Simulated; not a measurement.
**Surface calculation: bcc Mo (111), 3 layers**

The slab is cut from the bcc crystal, the stable phase, as relaxed on PAW files (15.79 Å³/atom), with 16 Å of vacuum and a dipole correction:

```xyz
3
Lattice="4.4701 0.0000 0.0000 -2.2351 3.8712 0.0000 0.0000 0.0000 17.8249" Properties=species:S:1:pos:R:3 pbc="T T T"
Mo    0.0000    1.2904    8.0000
Mo    0.0000    3.8712    8.9124
Mo    2.2351    2.5808    9.8249
```

All numbers are PBE results (scalar-relativistic) from the program, with a Γ-centred 10×10×1 k mesh, Fermi–Dirac smearing of 0.1 eV, no spin polarisation. Methods: LAPW: all electrons, basis error target 1 meV/atom; PAW: frozen-core files, cutoff 420 eV.

The bulk energy comes from a cell in the slab's orientation on a 10×10×13 mesh. The surface energy is (E(slab) − N·E(bulk))/2A at zero smearing, the mean of both faces; thin slabs carry quantum-size effects.

Problem. As cut, the LAPW slab lies 7.782 eV above 3 atoms of bulk. What surface energy is that?

Solution. Over two faces of 17.30 Å² it is 224.9 meV/Å², and times 16.02 J/m² per eV/Å² that gives γ = 3.603 J/m².

Problem. What do relaxation and the other method give, and what work function comes out?

Solution. 

```tsv
method	γ as cut (J/m²)	γ relaxed (J/m²)	Φ as cut (eV)	Φ relaxed (eV)
LAPW	3.603	3.101	3.68	4.40
PAW	3.601	3.100	3.68	4.40
```

Problem. How do the spacings between the planes relax?

Solution. From the bottom face up: d12 -52.4 % of 0.912 Å, d23 -52.4 % of 0.912 Å.

Problem. What changes if the vacuum is set to 9 Å?

Solution. LAPW then gives: no gap, work function 4.41 eV; PAW: no gap, work function 4.41 eV. The program warns that the vacuum is too thin.

Problem. What changes if relativity is switched off, at the same positions?

Solution. LAPW then gives: no gap, work function 4.29 eV.

Problem. A 3d core hole is made on one atom of each kind in every 1×1 cell (PAW hole dataset, neutral cell, valence without spin). What does it cost by layer?

Solution. layer 1 226.83 eV, layer 2 226.71 eV. Shifts between layers mean more than the absolute values, and a whole layer of holes screens otherwise than one hole.

Timing: 10 timed runs behind this (inputs of 3 atoms) needed 2.6 to 85 s of wall time each (median 29 s), on one thread of Intel Xeon 6975P-C (Granite Rapids). Launch command: `dft run input.yaml --threads 1 --pin off --max-ram 3584MiB --backend cpu --events-out ev --progress --plain --runs-dir out`. The hosts were shared, so the times are rough. The program was a development build.
